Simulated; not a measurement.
A single-point calculation of SrZrO3 (cubic perovskite) with a PAW code, at the level PBE. The cell was relaxed with r2SCAN and then strained (uniaxial +4.0 % along z, other directions held), with the atoms relaxed again with r2SCAN; k points keep the names of the unstrained zone.

```yaml
crystal:
  lattice:
    - [4.1476675949, 0.0, 0.0]
    - [0.0, 4.1476675949, 0.0]
    - [0.0, 0.0, 4.3135742987]
  atoms:
    - { symbol: Sr, position: [0.0, 0.0, 0.0] }
    - { symbol: Zr, position: [0.5, 0.5, 0.5] }
    - { symbol: O, position: [0.5, 0.5, 0.0] }
    - { symbol: O, position: [0.5, 0.0, 0.5] }
    - { symbol: O, position: [0.0, 0.5, 0.5] }
kpoints:
  mp_grid: { grid: [6, 6, 6] }
  band_path:
    path: [[0.0, 0.0, 0.0], [0.0, 0.5, 0.0], [0.5, 0.5, 0.0], [0.5, 0.5, 0.5]]
    npoints: 1
hamiltonian:
  xc: pbe
scf:
  occupations: { method: fermi_dirac, width: 0.02 }
  n_extra_bands: 5
output:
  forces: true
  stress: true
  eigenvalues: true
  write_density: true
  write_potential: true
  elf: true
  volumetric_format: npy
```

Some lines of the output have been replaced by numbered gaps.
```
scf.n_extra_bands = 5 over 20 filled bands (N_el = 40.0): the run solves 25 bands
Pseudopotential: Sr, paw, valence charge 10, recommended cutoff 420 eV (normal)
Pseudopotential: Zr, paw, valence charge 12, recommended cutoff 420 eV (normal)
Pseudopotential: O, paw, valence charge 6, recommended cutoff 420 eV (normal)
Functional definition: PBE
Crystal: 5 atoms, lattice volume = 74.207 Å³
[1]
[2]
SCF 1 converged in 7 iterations: F = -9439.095008 eV  dr2 = 3.43e-8
SCF converged after 7 iterations
Free energy (F): -9439.095008 eV
[3]
--- Forces (eV/Å), atoms counted from 1 ---
  atom   1  Sr      0.00000      0.00000      0.00000
  atom   2  Zr      0.00000      0.00000      0.00000
  atom   3  O       0.00000      0.00000      0.00000
  atom   4  O       0.00000      0.00000      0.00000
  atom   5  O       0.00000      0.00000      0.00000
--- Stress (GPa, compression-positive) ---
       -0.112024       0.000000       0.000000
        0.000000      -0.112024       0.000000
        0.000000       0.000000      -8.077705
  P = ⅓ Tr σ = -2.7673 GPa (-27.673 kbar)
--- Band table (eV; the first three rows and the last of 40) ---
[4]
```

The rows of the band table are 0: (0, 0, 0) = Γ, 1: (0, 0, 1/6), 2: (0, 0, 1/3), 39: (-1/2, -1/2, -1/2) = R.

Problem. Fill in the blanks. They hold the Fermi energy and the band table, the symmetry found, cutoff and plane waves at Γ.

Solution.
```
[1]
Basis set: ecut = 420 eV, 1399 PW (Γ)
[2]
Symmetry: 16 space group operations
Space group: P4/mmm (ITA 123)
[3]
Fermi energy:    10.193761 eV
[4]
  k-point 0: bands = […, 7.5279, 7.6590, 7.6590, 8.1739, 8.2496, 8.2496, 11.7852, 11.7852, 11.9329, 12.8528, …]
  k-point 1: bands = […, 7.3881, 7.4525, 7.4525, 7.4810, 8.1891, 8.1891, 12.0065, 12.2912, 12.2912, 13.3957, …]
  k-point 2: bands = […, 6.7544, 7.0667, 7.0667, 7.1353, 8.1260, 8.1260, 12.1702, 13.3180, 13.3180, 14.2564, …]
  k-point 39: bands = […, 5.1987, 5.3234, 5.3234, 8.5255, 8.5255, 8.5975, 14.4789, 14.4789, 14.6598, 15.3903, …]
```
Only the leading digits can be foreseen; the rest is this run's record.

The PBE gap is indirect, 3.19 eV (R to Γ), below the direct gap of 3.54 eV at Γ. With the atoms held, the mean pressure is -2.77 GPa (compression positive).

Run as `dft run input.yaml --threads 2 --pin off --max-ram 20275MiB --backend cpu --events-out ev --progress --plain --runs-dir out`. It took 2.5 s on 2 threads of AMD EPYC 7R13 Processor (Zen 3) (shared host), load about 2.1 per core; peak host memory 0.59 GiB.

Calculated for a static, non-magnetic cell.

The runs are scalar-relativistic, without spin-orbit coupling.
